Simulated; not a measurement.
Optical constants of CaCdSO

All numbers below come from DFT PBE, scalar-relativistic, plane waves, PAW. Cutoff 420 eV, 12×12×8 k-points (Γ-centred), Fermi-Dirac smearing of 0.15 eV. No spin polarisation.

The cell, relaxed at this level:
```
CELL_PARAMETERS angstrom
3.87947 0.00000 0.00000
0.00000 3.87947 0.00000
0.00000 0.00000 4.93273
ATOMIC_POSITIONS crystal
Ca 0.50000 0.50000 0.50000
Cd 0.00000 0.00000 0.00000
S 0.00000 0.00000 0.50000
O 0.50000 0.50000 0.00000
```

The cell was built by swapping an element in a database structure (itself possibly hypothetical) and relaxing; it need not be the stable form of this composition. In a metal these results depend on the k mesh and the smearing. A semilocal functional can close a gap that the real compound has.

Independent-particle response (no local fields, no excitons) on a 18×18×14 mesh, broadened by 0.1 eV; the Drude term is undamped and its weight carries the smearing above, which sets much of it in a semimetal. The run couldn't bound its error over part or most of this range, so small peaks and near ties are unsure. Light polarised along x. ε₁ lacks the small share of bands above those solved.

**Question.** Tabulate ε₁ and ε₂ against photon energy.

**Answer.**
| E (eV) | ε₁ | ε₂ |
| --- | --- | --- |
| 0.2 | -10.39 | 0.21 |
| 0.7 | 5.73 | 0.42 |
| 1.2 | 6.63 | 1.57 |
| 1.7 | 6.29 | 1.86 |
| 2.2 | 6.35 | 1.93 |
| 2.7 | 6.99 | 2.16 |
| 3.2 | 7.55 | 4.06 |
| 3.7 | 4.93 | 6.16 |
| 4.2 | 3.53 | 4.75 |
| 4.7 | 3.53 | 3.44 |
| 5.2 | 3.88 | 4.87 |
| 5.7 | 2.90 | 4.01 |
| 6.2 | 3.08 | 4.33 |
| 6.7 | 2.63 | 4.64 |
| 7.2 | 2.35 | 5.63 |
| 7.7 | 1.55 | 5.64 |
| 8.2 | 0.21 | 5.05 |
| 8.7 | -0.41 | 5.00 |
| 9.2 | -1.70 | 4.38 |
| 9.7 | -1.93 | 2.65 |
| 10.2 | -1.25 | 1.76 |
| 10.7 | -0.59 | 1.39 |
| 11.2 | -0.21 | 1.46 |
| 11.7 | 0.07 | 1.47 |

**Question.** Where is the highest local maximum of ε₂ between 0.3 and 12 eV?

**Answer.** At 3.6 eV, where ε₂ = 6.2.

Time and hardware: the PBE single point behind this (4 atoms in its input) took 4.1 min on one thread (processor not recorded). The program was a development build.
